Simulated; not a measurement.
## Re-Ti mixtures: a scan of ordered alloys across composition, step by step

With the program through its Python package.

Notebook, run cell by cell (the value of a cell's last expression is shown):

**Cell 1**
```python
from collections import Counter
from dataclasses import dataclass
import warnings

import dft as az
import numpy as np
```

**Cell 2**
```python
@dataclass(frozen=True)
class Options:
    functional: str = "r2scan"
    dispersion: str = "d4"
    scf_tol: float = 1e-07
    cutoff: int = 630
    k_spacing: float = 0.3
    filling: str = "cold"
    smearing_width: float = 0.05
```

**Cell 3**
```python
opts = Options()
```

**Cell 4**
```python
def fcc(A, a):
    return (
        az.Lattice.fcc(a)
        .space_group(225)
        .atom(A, [0, 0, 0])
        .primitive()
    )
```

**Cell 5**
```python
A_FIRST, A_LAST = 3.89, 4.13
```

**Cell 6**
```python
def run_phase(name, crystal):
    calc = (
        crystal.calculation()
        .accuracy("low")  # preset for grids and thresholds
        .functional(opts.functional, dispersion=opts.dispersion)
        .scf(tolerance=opts.scf_tol, self_checks="low")
        .basis(opts.cutoff)  # a bare number is in eV
        .kpoints(spacing=opts.k_spacing)
        .occupations(opts.filling, width=opts.smearing_width)
        .band_table()
    )
    calc = calc.relax(force_tolerance=0.03, max_steps=60, fix_cell=["shape"])
    return calc.run(threads=1)
```

**Cell 7**
```python
def volume_per_atom(outcome):
    return abs(np.linalg.det(outcome.lattice.cell_ang)) / len(outcome.lattice.sites)
```

**Cell 8**
```python
def counts(outcome):
    return Counter(site.symbol for site in outcome.lattice.sites)
```

**Cell 9**
```python
warnings.simplefilter("ignore")
```

**Cell 10**
```python
# ordered cells: the first k mixed sites take the second element
phases = {}
for k in range(4 + 1):
    a = A_FIRST + (A_LAST - A_FIRST) * k / 4
    cell = fcc("Re", a).conventional().resolved()
    sites = [site.position for site in cell.sites if site.symbol == "Re"]
    for position in sites[:k]:
        cell = cell.substitution("Ti", at=position, replaces="Re")
    phases[f"Re{4 - k}Ti{k}"] = cell.resolved()
```

**Cell 11**
```python
done = {name: run_phase(name, crystal) for name, crystal in phases.items()}
```

**Cell 12**
```python
# mixing quantities against the straight line between the end members, both on this lattice
x = {name: counts(o)["Ti"] / (counts(o)["Re"] + counts(o)["Ti"]) for name, o in done.items()}
first, last = min(x, key=x.get), max(x, key=x.get)
energy = {name: o.report["energy_sigma0_ev"] / len(o.lattice.sites) for name, o in done.items()}
volume = {name: volume_per_atom(o) for name, o in done.items()}
rows = []
for name in sorted(done, key=x.get):
    line = lambda table: (1 - x[name]) * table[first] + x[name] * table[last]
    rows.append((name, x[name], 1000 * (energy[name] - line(energy)), volume[name], 100 * (volume[name] / line(volume) - 1)))
print("      cell       x(Ti)  E_mix (meV/atom)  V (A^3/atom)  excess V (%)")
for row in rows:
    print(f"{str(row[0]):>10}  {row[1]:10.3f}  {row[2]:+16.1f}  {row[3]:12.3f}  {row[4]:+12.2f}")
# a fit of these few cells to Omega x(1 - x); small periodic cells, not a random solution
shape = np.array([row[1] * (1 - row[1]) for row in rows])
print("Omega =", round(float(shape @ [row[2] for row in rows] / (shape @ shape)), 1), "meV/atom")
```
Output:
```text
      cell       x(Ti)  E_mix (meV/atom)  V (A^3/atom)  excess V (%)
    Re4Ti0       0.000              +0.0        14.676         +0.00
    Re3Ti1       0.250             -11.7        14.946         -2.49
    Re2Ti2       0.500             -63.7        15.378         -3.77
    Re1Ti3       0.750             -63.2        15.998         -3.81
    Re0Ti4       1.000              +0.0        17.284         +0.00
Omega = -225.7 meV/atom
```

Mixing energies: -12 meV an atom at x(Ti) = 0.25 (volume -2.5 % off the straight line), -64 meV an atom at x(Ti) = 0.50 (volume -3.8 % off the straight line) and -63 meV an atom at x(Ti) = 0.75 (volume -3.8 % off the straight line). Values this small can change sign on a finer mesh.

What to keep in mind:
- The settings weren't tested for convergence.
- The run is spin-unpolarised.
- Dispersion corrections can be off by several per cent in the lattices of metals, and by several GPa in the pressure at a fixed cell.
- For the metals among these phases the mesh is modest: differences between phases can be off by up to 40 meV an atom.
- The program warned that this SCF threshold is loose for forces or stresses.
- Atoms and volume are relaxed with the cell's shape held, which in cells of lower than cubic symmetry can hide stresses and shift volumes.
- Spin-orbit coupling, which matters for elements this heavy, is left out.
- These are small ordered cells, with both end members on the same lattice, which need not be their own; they aren't random solutions. Differences under about 40 meV an atom lie within the error of mesh and functional.
- The cells are prototypes set up for this calculation and needn't exist.
- The script silences warnings, which a real study should read.
- Timing: 4.3 min on 1 thread of Arm Neoverse V1, with other jobs on the host, peak memory 0.63 GiB.
